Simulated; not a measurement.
An input:

```yaml
crystal:
  lattice:
    - [-2.6699463634, 2.6699463634, 2.6699463634]
    - [2.6699463634, -2.6699463634, 2.6699463634]
    - [2.6699463634, 2.6699463634, -2.6699463634]
  atoms:
    - { symbol: K, position: [0.0, 0.0, 0.0] }
hamiltonian:
  xc: r2scan
  pseudopotentials:
    kind: paw
    paw:
      K: "pseudopotentials/K.paw"
basis:
  ecutwfc: 800
  fft_grid_basis: typed
kpoints:
  mp_grid: { grid: [8, 8, 8], shift: [0, 0, 0] }
magnetization:
  spin_polarized: false
scf:
  occupations: { method: fermi_dirac, width: 0.1 }
  lower_state_search: "off"
output:
  stress: true
```

Terminal output

```
Engine: dft, x86_64-unknown-linux-gnu
Pseudopotentials: kind: paw
Pseudopotential: K, paw, valence charge 9, recommended cutoff 500 eV (meta_gga) 
Functional definition: r2SCAN
  parameter k0 = 0.174
  parameter k1 = 0.065
  parameter a1 = 4.9479
  exchange = r2scan_x(k0 = k0, k1 = k1, a1 = a1)
  correlation = r2scan_c
Crystal: 1 atoms, lattice volume = 76.132 Å³
Basis set: ecut = 800 eV, 3925 PW (Γ), exchange–correlation on 180×180×180 points (64 copies of the dense FFT grid, shifted against one another)
Bands: 9, of which v1, the nominal top of the filled ones, is band 5 counted from 1 (4 counted from 0)
Symmetry: 48 space group operations
Space group: Im-3m (ITA 229), of the structure as read, at distance tolerance 4.2e-5 Å
k-points: 29 of 512
Non-local potential: K, projectors of the file, l = 0: 3, l = 1: 2, l = 2: 2
PAW form: soft (Blöchl's): semilocal exchange-correlation on the pseudo side does not see the compensation charge
PAW frozen core: K, regenerated for the run's functional (the file was generated under x = pbe(κ = 0.804, μ = 0.2195149727645171), c = pbe(β = 0.06672455060314922))
PAW one-centre angular grid: K, 302 points (default); XC on 160 Gauss nodes
Initial density: superposition of atomic densities (neutral atoms: chi_scale 0, normalization atom), corrected by the library's trained network
Initial wavefunctions: pseudopotential atomic-orbital guess
Functional: x = r2scan, c = r2scan; τ floored in thin density (d = 2e-4 eV/Å³)
SCF iter   1: F=-1542.488581 eV  HF=-1542.488356 eV  |F-HF|=2.25e-4  |Δ(HF+E_count)|=         —  Δρ=2.34e-3  dr2=1.44e-3  dr2_τ=1.41e-4  ethr=1.77e-3  ⟨swp⟩=5.3  Hψ=1964  notcnv=0
SCF iter   2: F=-1542.489008 eV  HF=-1542.488429 eV  |F-HF|=5.79e-4  |Δ(HF+E_count)|=   7.32e-5  Δρ=1.22e-3  dr2=4.20e-4  dr2_τ=2.21e-5  ethr=1.60e-5  ⟨swp⟩=2.6  Hψ=730  notcnv=0
SCF iter   3: F=-1542.489130 eV  HF=-1542.489103 eV  |F-HF|=2.66e-5  |Δ(HF+E_count)|=   6.74e-4  Δρ=1.76e-4  dr2=4.53e-5  dr2_τ=2.27e-6  ethr=4.67e-6  ⟨swp⟩=2.1  Hψ=423  notcnv=0
SCF iter   4: F=-1542.489139 eV  HF=-1542.489138 eV  |F-HF|=1.04e-6  |Δ(HF+E_count)|=   3.47e-5  Δρ=6.44e-5  dr2=5.52e-6  dr2_τ=1.89e-7  ethr=5.03e-7  ⟨swp⟩=2.7  Hψ=384  notcnv=0
SCF iter   5: F=-1542.489140 eV  HF=-1542.489140 eV  |F-HF|=1.32e-7  |Δ(HF+E_count)|=   1.58e-6  Δρ=1.15e-5  dr2=1.01e-7  dr2_τ=9.28e-9  ethr=6.14e-8  ⟨swp⟩=2.4  Hψ=378  notcnv=0
SCF iter   6: F=-1542.489140 eV  HF=-1542.489140 eV  |F-HF|=6.22e-9  |Δ(HF+E_count)|=   1.86e-7  Δρ=1.37e-6  dr2=1.33e-9  dr2_τ=8.11e-11  ethr=1.11e-9  ⟨swp⟩=4.1  Hψ=781  notcnv=0
SCF 1 converged in 6 iterations: F = -1542.489140 eV  dr2 = 1.33e-9
SCF converged after 6 iterations
Free energy (F): -1542.489140 eV
Harris-Foulkes:  -1542.489140 eV  (|F-HF|=6.22e-9)
Internal energy: -1542.461051 eV  (E = F + TS)
E sigma→0 (E₀):  -1542.475095 eV
Entropy (-TS):   -0.028089 eV (-28.089 meV/atom)
Fermi energy:    1.685074 eV
--- Per-component energies (eV) ---
  E_band       = -150.791511
  E_kinetic    = 252.193724
  E_local      = -761.552652  (includes V_loc(G=0)·N_el)
  E_nonlocal   = 12.755302
  E_hartree    = 271.903623
  E_xc         = -132.221594
  E_vxc        = -184.016957  (∫ρ·V_xc dr)
  E_paw        = -787.891709  (= ΣΔE_a)
  E_vpaw       = -25.164712  (= ΣTr[D̂ρ^β])
  E_aug_tail   = -0.000000  (compensation charges beyond the density's cutoff)
  E_vtau       = 11.186503  (kinetic-family band-sum trace: ∫τ·v_τ [+ j·A + Jᵃ·Aᵃ] dr)
  E_ewald      = -397.451560
  E_core_change = -0.196185  (= ΣΔE_core)
  E_smearing   = -0.028089  (= −TS)
  E_closure    = -0.000000  (closes the sum)
  Σ components = -1542.489140   (vs F -1542.489140, Δ=0.00e0)
--- Stress (GPa, compression-positive) ---
        0.031427      -0.000000       0.000000
       -0.000000       0.031427      -0.000000
        0.000000       0.000000       0.031427
  P = ⅓ Tr σ = 0.0314 GPa (0.314 kbar)
```

Command:

```sh
dft run input.yaml --threads 1 --pin off --max-ram 3584MiB --backend cpu --events-out ev --progress --plain --runs-dir out
```

On 1 thread of Intel(R) Xeon(R) Platinum 8259CL CPU @ 2.50GHz (Skylake/Cascade Lake) (shared host) this took about 7 s of wall time and 7 s of CPU time.
